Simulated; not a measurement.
An unnamed-code input:

```yaml
crystal:
  lattice:
    - [0.0, 2.3940819733, 2.3940819733]
    - [2.3940819733, 0.0, 2.3940819733]
    - [2.3940819733, 2.3940819733, 0.0]
  atoms:
    - { symbol: Sb, position: [0.0, 0.0, 0.0] }
hamiltonian:
  xc: hse06
  pseudopotentials:
    kind: paw
    paw:
      Sb: "pseudopotentials/Sb.paw"
basis:
  ecutwfc: 420
  fft_grid_basis: typed
kpoints:
  mp_grid: { grid: [6, 6, 6], shift: [0, 0, 0] }
magnetization:
  spin_polarized: false
scf:
  occupations: { method: fermi_dirac, width: 0.1 }
```

Output

```
Engine: dft, aarch64-unknown-linux-gnu
Pseudopotentials: kind: paw
Pseudopotential: Sb, paw, valence charge 15, recommended cutoff 420 eV (normal) 
Functional definition: HSE06
  parameter a = 0.25
  parameter omega = 0.11/bohr
  exchange = pbe_x - a*pbe_x_sr(omega) + a*exact_x_sr(omega)
  correlation = pbe_c
Crystal: 1 atoms, lattice volume = 27.444 Å³
Basis set: ecut = 420 eV, 537 PW (Γ)
Bands: 12, of which v1, the nominal top of the filled ones, is band 8 counted from 1 (7 counted from 0)
Symmetry: 48 space group operations
Space group: Fm-3m (ITA 225), of the structure as read, at distance tolerance 3.0e-5 Å
k-points: 16 of 216
Non-local potential: Sb, projectors of the file, l = 0: 2, l = 1: 2, l = 2: 2, l = 3: 2
PAW form: soft (Blöchl's): semilocal exchange-correlation on the pseudo side does not see the compensation charge
PAW frozen core: Sb, regenerated for the run's functional, and the local potential with it (the file was generated under x = pbe(κ = 0.804, μ = 0.2195149727645171), c = pbe(β = 0.06672455060314922))
PAW one-centre angular grid: Sb, 590 points (default); XC on 64 Gauss nodes
Initial density: superposition of atomic densities (neutral atoms: chi_scale 0, normalization atom), corrected by the library's trained network
Initial wavefunctions: pseudopotential atomic-orbital guess
Functional: x = pbe(κ = 0.804, μ = 0.2195149727645171), c = pbe(β = 0.06672455060314922), warm-up for x = pbe(κ = 0.804, μ = 0.2195149727645171) + 0.25 (exact − pbe) at short range (hse, ω = 0.20786987370883472 Å⁻¹), c = pbe(β = 0.06672455060314922); HSE06 as pw.x's `hse` composes it (authors' and Libxc's form: `xc: wpbeh`)
SCF iter   1: F=—  HF=-6484.222612 eV  |F-HF|=—  |Δ(HF+E_count)|=         —  Δρ=9.23e-4  dr2=2.36e-4  ethr=1.77e-3  ⟨swp⟩=10.3  Hψ=930  notcnv=0
SCF iter   2: F=—  HF=-6484.222811 eV  |F-HF|=—  |Δ(HF+E_count)|=   2.00e-4  Δρ=4.69e-4  dr2=5.96e-5  ethr=1.57e-6  ⟨swp⟩=3.9  Hψ=482  notcnv=0
iter 3 solved again at ethr=1.53e-9 eV; its pass at ethr=3.98e-7 eV (dr2=2.29e-7 eV) is discarded
SCF iter   3: F=—  HF=-6484.222846 eV  |F-HF|=—  |Δ(HF+E_count)|=   3.48e-5  Δρ=3.39e-5  dr2=2.97e-7  ethr=1.53e-9  ⟨swp⟩=4.0  Hψ=871  notcnv=0
SCF iter   4: F=—  HF=-6484.222846 eV  |F-HF|=—  |Δ(HF+E_count)|=  9.01e-10  Δρ=1.40e-5  dr2=1.89e-8  ethr=1.53e-9  ⟨swp⟩=3.0  Hψ=440  notcnv=0
SCF iter   5: F=-6484.222846 eV  HF=-6484.222846 eV  |F-HF|=4.77e-10  |Δ(HF+E_count)|=   1.63e-8  Δρ=1.33e-6  dr2=2.32e-10  ethr=1.26e-10  ⟨swp⟩=3.0  Hψ=358  notcnv=0
SCF 1 converged in 5 iterations: F = -6484.222846 eV  dr2 = 2.32e-10
Initial density: handed on by an earlier stage of this run
Initial wavefunctions: those handed on with the density
Functional: x = pbe(κ = 0.804, μ = 0.2195149727645171) + 0.25 (exact − pbe) at short range (hse, ω = 0.20786987370883472 Å⁻¹), c = pbe(β = 0.06672455060314922); HSE06 as pw.x's `hse` composes it (authors' and Libxc's form: `xc: wpbeh`)
Exchange kernel: α = 0.2500, screened, ω = 0.2079 Å⁻¹, Wigner–Seitz truncation, v(0) = 1044.4830 eV·Å³, q-mesh 6×6×6, nearest image of the exchange supercell L = 20.31 Å, pair-density grid 15×15×15, without the augmentation charges, whose exchange is taken in its separable form by FFT convolution over the k-point mesh (sized by the pseudopotential files, 20×20×20 at the most), smooth part of the exact exchange by density-matrix convolution
Frozen-core exchange: fock
iter 1 solved again at ethr=1.75e-5 eV; its pass at ethr=1.00e-1 eV (dr2=2.63e-3 eV) is discarded
SCF iter   1: F=—  HF=-6488.371376 eV  |F-HF|=—  |Δ(HF+E_count)|=         —  Δρ=4.55e-3  dr2=3.06e-3  ethr=1.75e-5  ⟨swp⟩=4.9  Hψ=1098  notcnv=0
SCF iter   2: F=—  HF=-6488.370552 eV  |F-HF|=—  |Δ(HF+E_count)|=   8.23e-4  Δρ=1.90e-3  dr2=6.79e-4  ethr=1.75e-5  ⟨swp⟩=2.0  Hψ=314  notcnv=0
SCF iter   3: F=—  HF=-6488.371906 eV  |F-HF|=—  |Δ(HF+E_count)|=   1.35e-3  Δρ=6.18e-4  dr2=5.84e-5  ethr=3.50e-6  ⟨swp⟩=3.0  Hψ=354  notcnv=0
SCF iter   4: F=-6488.371895 eV  HF=-6488.371895 eV  |F-HF|=1.76e-7  |Δ(HF+E_count)|=   1.08e-5  Δρ=4.26e-5  dr2=1.01e-6  ethr=3.33e-7  ⟨swp⟩=3.1  Hψ=392  notcnv=0  defer=1
SCF 2 stopped early in 4 iterations: F = -6488.371895 eV  dr2 = 1.01e-6
hybrid outer 1: dexx = +1.534e-3 eV, tail = 3.00e-5 eV
Exchange kernel: α = 0.2500, screened, ω = 0.2079 Å⁻¹, Wigner–Seitz truncation, v(0) = 1044.4830 eV·Å³, q-mesh 6×6×6, nearest image of the exchange supercell L = 20.31 Å, pair-density grid 15×15×15, without the augmentation charges, whose exchange is taken in its separable form by FFT convolution over the k-point mesh (sized by the pseudopotential files, 20×20×20 at the most), smooth part of the exact exchange by density-matrix convolution
Frozen-core exchange: fock
SCF iter   1: F=—  HF=-6488.371742 eV  |F-HF|=—  |Δ(HF+E_count)|=         —  Δρ=3.57e-5  dr2=1.46e-7  ethr=1.00e-6  ⟨swp⟩=4.9  Hψ=488  notcnv=0
SCF iter   2: F=-6488.371742 eV  HF=-6488.371742 eV  |F-HF|=2.05e-9  |Δ(HF+E_count)|=   2.49e-7  Δρ=1.46e-5  dr2=3.38e-8  ethr=9.04e-10  ⟨swp⟩=4.0  Hψ=555  notcnv=0
SCF 3 converged in 2 iterations: F = -6488.371742 eV  dr2 = 3.38e-8
hybrid outer 2: dexx = +7.487e-8 eV, tail = 7.47e-8 eV, Δε = 3.92e-3 eV (about 4.88e-4 eV left of the loop's levels)
hybrid SCF converged: 2 outer / 6 inner (+5 warm-up), last move |dexx| = 7.49e-8 eV, tail = 7.47e-8 eV
Stability not checked: this state was not tested for a lower state beside it, because the functional holds exact exchange (a hybrid, or Hartree-Fock), whose exchange loop this test does not read (fock_operator; see scf.lower_state_search)
Free energy (F): -6488.371742 eV
Frozen-core exchange: fock
Harris-Foulkes:  -6488.371742 eV  (|F-HF|=2.05e-9)
Internal energy: -6488.341038 eV  (E = F + TS)
E sigma→0 (E₀):  -6488.356390 eV
Entropy (-TS):   -0.030704 eV (-30.704 meV/atom)
Fermi energy:    11.541206 eV
--- Per-component energies (eV) ---
  E_band       = -178.846007
  E_kinetic    = 205.495033
  E_local      = -1446.517812  (includes V_loc(G=0)·N_el)
  E_nonlocal   = 360.759904
  E_hartree    = 660.433657
  E_xc         = -111.152046
  E_vxc        = -77.542948  (∫ρ·V_xc dr)
  E_exx        = -40.292491  (= α·E_x^exact, valence–valence)
  E_paw        = -4565.914776  (= ΣΔE_a)
  E_vpaw       = -461.326268  (= ΣTr[D̂ρ^β])
  E_aug_tail   = -0.000001  (compensation charges beyond the density's cutoff)
  E_ewald      = -1551.177817
  E_core_change = 0.025310  (= ΣΔE_core)
  E_smearing   = -0.030704  (= −TS)
  E_closure    = -0.000000  (closes the sum)
  Σ components = -6488.371742   (vs F -6488.371742, Δ=-1.82e-12)
--- Band table (eV; the first three rows and the last of 16) ---
  k-point 0: bands = ["-20.6182", "-20.6182", "-20.6182", "-20.5784", "-20.5784", "-3.0139", "17.1432", "17.1432", "17.1432", "22.2210"]
  k-point 1: bands = ["-20.6162", "-20.6096", "-20.6096", "-20.5763", "-20.5763", "-2.4136", "13.1483", "16.5138", "16.5138", "20.5634"]
  k-point 2: bands = ["-20.6125", "-20.6092", "-20.6092", "-20.5548", "-20.5548", "-0.6717", "7.8806", "15.6688", "15.6688", "20.1021"]
  k-point 15: bands = ["-20.6268", "-20.6108", "-20.5634", "-20.5560", "-20.5310", "3.1448", "6.7059", "9.2242", "10.0625", "19.4147"]
  guard bands above this table: 2 of the run's 12 bands. The solve was not asked for them (output.publish_guard_bands: true or output.eigenvalues: true publishes all)
```

Launched by

```sh
dft run input.yaml --threads 4 --pin off --max-ram 8192MiB --backend cpu --events-out ev --progress --plain --runs-dir out
```

On 4 threads of Arm Neoverse V1 (shared host) this took about 3.3 s of wall time and 9.4 s of CPU time, with 0.72 GiB at the peak.
